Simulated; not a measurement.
Theory: DFT PBE, scalar-relativistic, plane waves, PAW. All cells share a 420 eV cutoff and Γ-centred k meshes spaced at most about 0.3 Å⁻¹ (about 0.25 or finer for metals, 2π included). Collinear spin in cells that started with moments and kept them past the coarse steps, no spin elsewhere.

These are static total energies at zero pressure.

Compare these two cells of La2NbO3, each relaxed at this level.

A. (no spin)

Space group R-3m:H (No. 166). a = 5.707 Å, b = 5.707 Å, c = 10.155 Å, α = 90.00°, β = 90.00°, γ = 120.00°
| atom | site | symmetry | x | y | z |
| --- | --- | --- | --- | --- | --- |
| La | 6c | 3m | 0.3333 | 0.6667 | 0.4948 |
| Nb | 3b | -3m | 0.3333 | 0.6667 | 0.1667 |
| O | 9e | .2/m | 0.0000 | 0.5000 | 0.0000 |

B. (site moments Nb 2.8 μB)

Space group P6/mmm (No. 191). a = 6.440 Å, b = 6.440 Å, c = 3.252 Å, α = 90.00°, β = 90.00°, γ = 120.00°
```
atom  site  symmetry       x       y       z
  La    2c      -6m2  0.3333  0.6667  0.0000
  Nb    1a     6/mmm  0.0000  0.0000  0.0000
   O    3g       mmm  0.5000  0.0000  0.5000
```

**Question.** Which is lower in energy, and by how much?

**Answer.** A is lower, by 30 meV/atom. A has space group R-3m (No. 166), 15.9 Å³/atom and no gap on its mesh; B has space group P6/mmm (No. 191), 19.5 Å³/atom and no gap. Counting O atoms around La and Nb (those within 1.25 times the shortest such distance or 1.15 times the sum of covalent radii; the shortest distance is added where it exceeds 1.18 times the sum of covalent radii), A has La 3, Nb 6 and B has La 6, Nb 12 from 3.6 Å. Their magnetic states differ too. The denser one is the lower, and pressure would at first widen the difference. Both come from invented guesses. A third cell relaxed alike, in P-4m2, lies 256 meV/atom below the lower of the two.

In R-3m an odd number of electrons in the primitive cell allows no gap without spin; a larger cell or a magnetic state could open one. A magnetic state wasn't ruled out in cells without spin, among them R-3m. The magnetic state reached may not be the lowest. Cells relaxed within their symmetry can be saddle points. Some candidate types were left out of the draw beforehand, so a known form may be missing.

Run times: 3 of the runs behind this (PBE cell relaxation; inputs of 6 atoms) needed 1.9 to 4 min of wall time each, on one thread of Arm Neoverse V2. Launch command: `dft run input.yaml --threads 1 --pin off --max-ram 2560MiB --backend cpu --events-out ev --progress --plain --runs-dir out`. The hosts were shared, and the program was a development build.
